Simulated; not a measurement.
The calculation used DFT PBE, scalar-relativistic, plane waves, PAW. Settings: cutoff 420 eV, Γ-centred meshes spaced at most about 0.3 Å⁻¹, and about 0.25 Å⁻¹ or finer for metals (2π included), Gaussian smearing. No spin polarisation.

The zero of energy is the elements' standard structures at the same level (N₂ as a molecule); no fitted shifts are applied.

These are static total energies at zero pressure. Only the structures computed here compete, so a lower one can exist. The cell is a metal run without spin; a magnetic state may lie lower.

A search for CaSi₂N₂ gave 7 distinct relaxed structures. Coordination counts N atoms around Ca and Si (those within 1.25 times the shortest such distance or 1.15 times the sum of covalent radii, 1.27 where that leaves under three; the shortest distance is added where it exceeds 1.18 times the sum of covalent radii). Cells relaxed within their symmetry can be saddle points.

**Question.** What is the best candidate for CaSi₂N₂?

**Answer.** The one with space group Cmmm (No. 65), reached from: random cell. It has a = 3.877 Å, b = 7.764 Å, c = 7.058 Å, 21.2 Å³/atom, no gap on the mesh. Ca is surrounded by 2 N at 2.23 Å; Si is surrounded by 2 N at 1.76 Å and 3 Si at 2.38–2.45 Å; N is surrounded by 2 Si at 1.76 Å and 1 Ca at 2.23 Å. Its energy over the elements is −0.30 eV/atom. Whether it is stable depends on the other phases of the system, which aren't compared here. An observed structure of this formula, if there is one, may be missing.

```
Ca Si N
1.0
     1.93850   -3.88180    0.00000
     1.93850    3.88180    0.00000
     0.00000    0.00000    7.05754
Ca Si N
1 2 2
Direct
  0.50000 0.50000 0.00000
  0.65299 0.34701 0.50000
  0.34701 0.65299 0.50000
  0.50000 0.50000 0.68422
  0.50000 0.50000 0.31578
```

**Question.** How much higher is the I4/mmm structure with 23.1 Å³/atom and coordination Ca 8 from 3.4 Å, Si 2 (reached from: random cell)?

**Answer.** 0.70 eV/atom. It has no gap on its mesh.

**Question.** How much higher is the I4/mmm structure with 14.6 Å³/atom and coordination Ca 8 from 3.4 Å, Si 4 (reached from: DyFe2B2 type (I4/mmm))?

**Answer.** 59 meV/atom. It has no gap on its mesh.
